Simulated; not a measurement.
**Calculated K-39 nuclear quadrupole resonance for K₂ZnP₂O₇**

Cell: a COD entry whose atoms were relaxed with PBE, the cell held.

```cif
data_K2ZnP2O7
_symmetry_space_group_name_H-M 'P4_2/mnm'
_symmetry_Int_Tables_number 136
_cell_length_a 7.8580
_cell_length_b 7.8580
_cell_length_c 11.3220
_cell_angle_alpha 90.000
_cell_angle_beta 90.000
_cell_angle_gamma 90.000
loop_
_atom_site_label
_atom_site_type_symbol
_atom_site_symmetry_multiplicity
_atom_site_Wyckoff_symbol
_atom_site_fract_x
_atom_site_fract_y
_atom_site_fract_z
K1 K 4 f 0.8140 0.1860 0.5000
K5 K 4 g 0.8510 0.1490 0.0000
Zn Zn 4 d 0.5000 0.0000 0.2500
P P 8 j 0.1378 0.1378 0.2847
O21 O 8 j 0.1365 0.1365 0.1518
O29 O 16 k 0.3054 0.0795 0.3443
O45 O 4 e 0.0000 0.0000 0.3370
```

One atom of each set is listed.

Level of theory: DFT, r2SCAN, plane waves and PAW, scalar-relativistic, 500 eV cutoff, Γ-centred 3×3×2 k-points, Fermi–Dirac smearing 0.02 eV.

K-39: I = 3/2, Q = 60.30 mb (year-2017 value). Static lattice, zero field.

Problem. Predict the zero-field K-39 lines of each site.

Solution. For I = 3/2 there is one line, ν = (|C_Q|/2)(1 + η²/3)^½.

```csv
site,atoms,V_zz (10²¹ V/m²),C_Q (MHz),η,line frequencies (MHz)
K1,4,1.90,2.77,0.68,1.49
K5,4,-1.44,-2.10,0.76,1.15
```

Problem. And for ⁴¹K (I = 3/2, Q = 73.40 mb) on K1?

Solution. C_Q scales with Q to 3.37 MHz, with lines at 1.81 MHz.

The largest force is 0.7 eV/Å, so the atoms aren't at the calculated equilibrium and relaxing them would move these values. The database entry as given showed forces above 3 eV/Å or a pressure above 30 GPa, though relaxing it moves no atom far.

Run time: the run behind this (48 atoms in its input) took 3.3 min on one thread of Intel Xeon Platinum 8259CL (Skylake/Cascade Lake). Command: `dft run input.yaml --threads 1 --pin off --max-ram 3072MiB --backend cpu --events-out ev --progress --plain --runs-dir out`. The host was shared, and the program was a development build.
